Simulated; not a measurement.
input.yaml

```yaml
crystal:
  lattice:
    - [0.0, 1.7104399103, 1.7104399103]
    - [1.7104399103, 0.0, 1.7104399103]
    - [1.7104399103, 1.7104399103, 0.0]
  atoms:
    - { symbol: Ni, position: [0.0, 0.0, 0.0] }
hamiltonian:
  xc: lda
  pseudopotentials:
    kind: paw
    paw:
      Ni: "pseudopotentials/Ni.paw"
basis:
  ecutwfc: 420
  fft_grid_basis: typed
kpoints:
  mp_grid: { grid: [26, 26, 26], shift: [0, 0, 0] }
magnetization:
  spin_polarized: false
scf:
  occupations: { method: fermi_dirac, width: 0.1 }
```

Output

```
Warning: the record states the generating functional pbe (its physics header spells it `PBE`), which answers neither for hamiltonian.xc's functional nor for the lda family's — results may be inconsistent (PPs are generated against a specific XC)
Engine: dft, x86_64-unknown-linux-gnu
Pseudopotentials: kind: paw
Pseudopotential: Ni, paw, valence charge 18, recommended cutoff 420 eV (normal) 
Functional definition: SPW92
  exchange = slater_x
  correlation = pw_c
Crystal: 1 atoms, lattice volume = 10.008 Å³
Basis set: ecut = 420 eV, 181 PW (Γ)
Bands: 13, of which v1, the nominal top of the filled ones, is band 9 counted from 1 (8 counted from 0)
Symmetry: 48 space group operations
Space group: Fm-3m (ITA 225), of the structure as read, at distance tolerance 2.2e-5 Å
k-points: 511 of 17576
Non-local potential: Ni, projectors of the file, l = 0: 3, l = 1: 2, l = 2: 3, l = 3: 1
PAW form: soft (Blöchl's): semilocal exchange-correlation on the pseudo side does not see the compensation charge
PAW frozen core: Ni, regenerated for the run's functional, and the local potential with it (the file was generated under x = pbe(κ = 0.804, μ = 0.2195149727645171), c = pbe(β = 0.06672455060314922))
PAW one-centre angular grid: Ni, 590 points (default); XC on 64 Gauss nodes
Initial density: superposition of atomic densities (neutral atoms: chi_scale 0, normalization atom), corrected by the library's trained network
Initial wavefunctions: pseudopotential atomic-orbital guess
Functional: x = slater, c = lda
SCF iter   1: F=—  HF=-5773.390536 eV  |F-HF|=—  |Δ(HF+E_count)|=         —  Δρ=2.56e-2  dr2=2.88e-2  ethr=1.77e-3  ⟨swp⟩=5.3  Hψ=35880  notcnv=0
SCF iter   2: F=—  HF=-5773.383787 eV  |F-HF|=—  |Δ(HF+E_count)|=   6.75e-3  Δρ=2.93e-3  dr2=2.15e-4  ethr=1.60e-4  ⟨swp⟩=2.1  Hψ=12576  notcnv=0
SCF iter   3: F=—  HF=-5773.383843 eV  |F-HF|=—  |Δ(HF+E_count)|=   5.59e-5  Δρ=1.12e-3  dr2=2.98e-5  ethr=1.20e-6  ⟨swp⟩=2.3  Hψ=10505  notcnv=0
SCF iter   4: F=—  HF=-5773.383869 eV  |F-HF|=—  |Δ(HF+E_count)|=   2.64e-5  Δρ=7.95e-5  dr2=1.63e-7  ethr=1.66e-7  ⟨swp⟩=2.2  Hψ=11270  notcnv=0
iter 5 did not close the SCF: its close was put off for the readings that it lacked (scf_convergence_deferred on its scf_iter line)
SCF iter   5: F=-5773.383869 eV  HF=-5773.383869 eV  |F-HF|=8.80e-8  |Δ(HF+E_count)|=   1.19e-7  Δρ=2.76e-5  dr2=2.67e-8  ethr=9.07e-10  ⟨swp⟩=2.0  Hψ=11448  notcnv=0
SCF iter   6: F=-5773.383869 eV  HF=-5773.383869 eV  |F-HF|=5.87e-9  |Δ(HF+E_count)|=   2.46e-8  Δρ=6.88e-6  dr2=1.60e-9  ethr=1.48e-10  ⟨swp⟩=1.2  Hψ=19316  notcnv=0
SCF 1 converged in 6 iterations: F = -5773.383869 eV  dr2 = 1.60e-9
SCF converged after 6 iterations
Free energy (F): -5773.383869 eV
Harris-Foulkes:  -5773.383869 eV  (|F-HF|=5.87e-9)
Internal energy: -5773.301181 eV  (E = F + TS)
E sigma→0 (E₀):  -5773.342525 eV
Entropy (-TS):   -0.082688 eV (-82.688 meV/atom)
Fermi energy:    19.564474 eV
--- Per-component energies (eV) ---
  E_band       = -255.590419
  E_kinetic    = 284.709498
  E_local      = -3300.774484  (includes V_loc(G=0)·N_el)
  E_nonlocal   = 637.976523
  E_hartree    = 1378.564383
  E_xc         = -85.455617
  E_vxc        = -110.640668  (∫ρ·V_xc dr)
  E_paw        = -1562.279043  (= ΣΔE_a)
  E_vpaw       = -523.993450  (= ΣTr[D̂ρ^β])
  E_aug_tail   = 0.000688  (compensation charges beyond the density's cutoff)
  E_ewald      = -3126.477248
  E_core_change = 0.434120  (= ΣΔE_core)
  E_smearing   = -0.082688  (= −TS)
  E_closure    = 0.000000  (closes the sum)
  Σ components = -5773.383869   (vs F -5773.383869, Δ=0.00e0)
```

Time and hardware: the run behind this took 6.2 s (wall time) on one thread (processor not recorded). The program was a development build.
